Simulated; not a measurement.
**InGaP2: levels at named points**

One table from this session's results is given with a row withheld; the runs are named, their logs left out.

Method: DFT PBEsol, scalar-relativistic, plane waves, PAW.

That is the level of the relaxation; later steps name their own.

2 further runs of the same task are left out: 2 set aside as unsound or not needed.

## Starting point

The structure is orthorhombic, space group Ima2 (No. 46). Conventional cell: a = 8.005 Å, b = 8.018 Å, c = 11.305 Å, α = 90.00°, β = 90.00°, γ = 90.00°. In (site symmetry 2) has 4 P at 2.49 to 2.52 Å as nearest neighbours. In (site symmetry m) has 4 P at 2.50 to 2.54 Å as nearest neighbours. Ga (site symmetry m) is surrounded by 4 P at 2.34 to 2.42 Å. Around Ga (site symmetry 2) lie 4 P at 2.38 to 2.42 Å. Around P (site symmetry m) lie 1 Ga at 2.34 Å and 3 In at 2.49 to 2.50 Å. P (site symmetry 1) is surrounded by 2 Ga at 2.38 Å and 2 In at 2.52 Å. Around P (site symmetry m) lie 3 Ga at 2.42 Å and 1 In at 2.54 Å.

Structure file:

```xyz
16
Lattice="-0.0046 5.6652 5.6527 5.6652 -0.0046 5.6527 5.6607 5.6607 0.0000" Properties=species:S:1:pos:R:3 pbc="T T T"
In    0.0000    0.0000   -0.0094
In    2.8303    2.8303   -0.0094
In    2.8363   -0.0059    2.8255
Ga    5.6644    2.8266    2.8293
Ga   -0.0037    2.8340    2.8293
In    2.8244    5.6666    2.8255
Ga    2.8303    2.8303    5.6513
Ga    5.6607    5.6607    5.6513
P     1.3498    1.4805    1.4765
P     4.3108    4.1801    1.4765
P     4.2470    1.5322    4.2392
P     6.9588    4.2439    4.2392
P     1.4136    4.1285    4.2392
P     4.3625    7.0774    4.2392
P     4.3009    4.1901    7.0122
P     7.0204    7.1313    7.0122
```

This cell was relaxed beforehand with the same method: volume 22.68 Å³/atom, gap on the mesh 0.76 eV.

Set-up of the first run:

input.yaml reads:

```yaml
crystal:
  lattice:
    - [-0.0045873448, 5.6652450682, 5.6527372353]
    - [5.6652450682, -0.0045873448, 5.6527372353]
    - [5.6606577234, 5.6606577234, 0.0]
  atoms:
    - { symbol: In, position: [-0.0008313685, -0.0008313685, 0.0008313685] }
    - { symbol: In, position: [-0.0008313685, -0.0008313685, 0.5008313685] }
    - { symbol: In, position: [-0.0007251488, 0.5005632491, 8.09499e-05] }
    - { symbol: Ga, position: [1.52356e-05, 0.5005094128, 0.4997376758] }
    - { symbol: Ga, position: [0.5005094128, 1.52356e-05, -0.0002623242] }
    - { symbol: In, position: [0.5005632491, -0.0007251488, 0.5000809499] }
    - { symbol: Ga, position: [0.4998704558, 0.4998704558, 0.0001295442] }
    - { symbol: Ga, position: [0.4998704558, 0.4998704558, 0.5001295442] }
    - { symbol: P, position: [0.1421232067, 0.1190709606, 0.1194029163] }
    - { symbol: P, position: [0.1190709606, 0.1421232067, 0.6194029163] }
    - { symbol: P, position: [0.1355525371, 0.6143827594, 0.1355040558] }
    - { symbol: P, position: [0.1355525371, 0.6143827594, 0.6145606478] }
    - { symbol: P, position: [0.6143827594, 0.1355525371, 0.1145606478] }
    - { symbol: P, position: [0.6143827594, 0.1355525371, 0.6355040558] }
    - { symbol: P, position: [0.6104690238, 0.6300252928, 0.1297528417] }
    - { symbol: P, position: [0.6300252928, 0.6104690238, 0.6297528417] }
basis:
  ecutwfc: 420
kpoints:
  mp_grid: { grid: [4, 4, 4] }
  band_path: { path: [VBM, CBM], npoints: 2 }
hamiltonian:
  xc: pbesol
scf:
  occupations: { method: gaussian, width: 0.02 }
output:
  forces: true
  stress: true
  eigenvalues: true
```

The run is started by

```sh
$ dft run input.yaml --threads 4 --pin off --max-ram 10240MiB --backend cpu --events-out ev --progress --plain --runs-dir out
```

Among the steps run: Band edges over the whole zone; The run at PBEsol; The run at PBEsol on the hybrid's mesh; Levels with HSE06; The run at PBEsol, spin-orbit coupling; The run at r2SCAN.

One of the session's tables, all rows but one given; the rest of the session is left out.

| level | gap (eV) | least direct gap (eV) |
| --- | --- | --- |
| PBEsol | 0.76 | 0.76 |
| PBEsol on the hybrid's mesh | 0.75 | 0.75 |
| HSE06 | ? | ? |
| PBEsol, spin-orbit coupling | 0.74 | 0.74 |
| r2SCAN | 1.25 | 1.25 |

Estimate the missing values for HSE06.

**Answer.** gap (eV): 1.70; least direct gap (eV): 1.70. In the column «gap (eV)» it is the highest.

Gaps are by band count over the mesh and the named points; a gap of 0 means that the bands overlap or touch.

Cost: 7 timed runs behind this (inputs of 16 atoms) needed 6.2 s to 2.9 min of wall time each (median 79 s), on 4 threads of Intel Xeon Platinum 8259CL (Skylake/Cascade Lake). Among them: PBEsol cell relaxation, 79 s. The hosts were shared with other jobs. The program was a development build.
